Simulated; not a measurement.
**Notes on ZrAl2**

```yaml
crystal:
  lattice:
    - [0.08587, 3.64573, 3.47688]
    - [3.69450, 0.10239, 3.46036]
    - [3.73717, 3.67187, 0.05973]
  atoms:
    - { symbol: Zr, position: [0.00142, 0.94911, 0.02231] }
    - { symbol: Zr, position: [0.23658, 0.29769, 0.17928] }
    - { symbol: Al, position: [0.64313, 0.63483, 0.58871] }
    - { symbol: Al, position: [0.14572, 0.61697, 0.62312] }
    - { symbol: Al, position: [0.67666, 0.57794, 0.12547] }
    - { symbol: Al, position: [0.62352, 0.13759, 0.62421] }
```

Level: LDA, spin-orbit coupling; 420 eV; 5×5×5 (shifted by 0.5, 0.5, 0.5 steps) mesh; fermi-dirac occupations (width 0.0667 eV); the program, fixed geometry.

The state carries no moments; the state need not be the lowest.

(1) Where is the largest force?

(2) What is the formation energy?

(3) What does the stress say?

(4) What happens at the Fermi level?

Origin: a known structure type with other elements, at an estimated volume, so it need not be a known compound. Caveats: the k mesh is coarse if the cell is a metal; atoms or cell far from equilibrium.

Answers

(1) The largest is on Zr2: 4.93 eV/Å, components (-0.72, 4.64, -1.51). It makes 138° with the line to a nearest neighbour, Al5 at 2.54 Å, pointing away from it.

(2) -0.16 eV an atom against the elements' usual phases (free molecules for gases, crystals otherwise, with no correction for O₂ or N₂), so it is bound against them; other compounds may still compete. Relaxing would lower it.

(3) The pressure is 23.9 GPa (compression positive), so with the atoms held at these fractions the cell would first expand; the forces are large, so a full relaxation may end otherwise. The principal stresses 12.9, 23.9, 34.8 GPa differ, so its shape would change too.

(4) It is a metal, with about 2.5 states/eV a cell as the mean within 0.25 eV of the Fermi level, mostly Zr d (70 %) and Al p (20 %).

The run behind this (6 atoms in its input) took 24 s of wall time on 2 threads (processor not recorded). The program was a development build.
